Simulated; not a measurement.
Base run

Input (lattice in Å, positions in fractions of it; a bare `kind: paw` takes the build's default datasets)
```yaml
crystal:
  lattice:
    - [0.0, 2.245, 2.245]
    - [2.245, 0.0, 2.245]
    - [2.245, 2.245, 0.0]
  atoms:
    - { symbol: Nb, position: [0.0077151484, 0.0077151484, 0.0077151484] }
    - { symbol: C, position: [0.5, 0.5, 0.5] }
kpoints:
  mp_grid: { grid: [4, 4, 4] }
hamiltonian:
  xc: hse06
  pseudopotentials: { kind: paw }
scf:
  occupations: { method: fermi_dirac, width: 0.1 }
output:
  forces: true
  stress: true
  eigenvalues: true
```

These are results of a development build, HSE06, plane waves, PAW datasets (generated soft set 1), not measurements.

The cutoff used is 420 eV.

The stress includes the program's correction for the finite plane-wave basis.

It gives a pressure of -6.00 GPa and an rms force of 0.338 eV/Å.

Q: What changes with an exchange cutoff ratio of 1?

A: The pressure stays the same within 0.01 GPa, the forces move by 0.0 meV/Å (rms), and the free energy changes by +0.19 meV/atom.

Q: What changes with an exchange cutoff ratio of 2?

A: The pressure is unchanged to within 0.01 GPa, the forces move by 0.0 meV/Å (rms), and the free energy changes by 0.00 meV/atom.

Q: What changes with the regularized exchange singularity in place of the Wigner–Seitz cut?

A: The pressure goes down by 0.09 GPa, the forces move by 4.2 meV/Å (rms), and the free energy changes by -2.28 meV/atom.

The k-mesh is coarse, so these values belong to this mesh and can lie far from the converged ones.
